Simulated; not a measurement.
# Os, all-electron reference calculation

This is elemental Os built from the CdI2 structure and then distorted, one atom being moved towards a neighbour.

PBE on LAPW, all electrons: scalar relativity, no spin–orbit coupling, point nuclei. Coarse mesh: 3×3×1 Γ-centred, σ = 0.15 eV (Fermi–Dirac). In metals such a mesh can move stress, forces and moments by their own size. No spin polarisation. Labels count atoms in the order given.

```
Os
1.0
     3.33976    0.02455    0.00259
    -1.64861    3.13126    0.03298
     0.00422    0.06463    5.81641
Os
3
Direct
  0.91541 0.28116 0.87889
  0.25367 0.94452 0.13311
  0.58803 0.61277 0.63947
```

Problem. What forces and pressure does this calculation give?

Solution. 
Forces in eV/Å:
```
Os1   0.154 -0.252  0.379
Os2  -0.024 -0.158  2.010
Os3  -0.130  0.410 -2.389
```

Stress xx yy zz yz xz xy in GPa, positive in compression: -7.52 -11.76 4.45 -1.87 0.44 -0.62.

```
All-electron free energy E − TS (its zero hangs on the relativistic scheme and nucleus) : -1408523.716 eV
Pressure                                                                                : -4.94 GPa
Largest force                                                                           : 2.428 eV/Å
```

Problem. Repeat with r2SCAN by all-electron PAW datasets generated for the cell without frozen cores, scalar-relativistic, point nucleus.

Solution. Compared with PBE, the pressure falls by 4.59 GPa to -9.53 GPa, and the forces move by 0.421 eV/Å (r.m.s. over the atoms).

| atom | Fx (eV/Å) | Fy (eV/Å) | Fz (eV/Å) |
| --- | --- | --- | --- |
| Os1 | 0.131 | -0.231 | 0.387 |
| Os2 | -0.027 | -0.054 | 1.505 |
| Os3 | -0.104 | 0.285 | -1.892 |

Problem. Now LDA (PW92) by all-electron full-potential LAPW, scalar-relativistic, point nucleus at the same geometry. How do the results move?

Solution. Compared with PBE, the pressure goes down by 9.83 GPa to -14.77 GPa, and the forces move by 0.644 eV/Å (r.m.s. over the atoms).

Forces (eV/Å): Os1 (0.128, -0.232, 0.327); Os2 (-0.025, -0.074, 1.255); Os3 (-0.103, 0.306, -1.582).
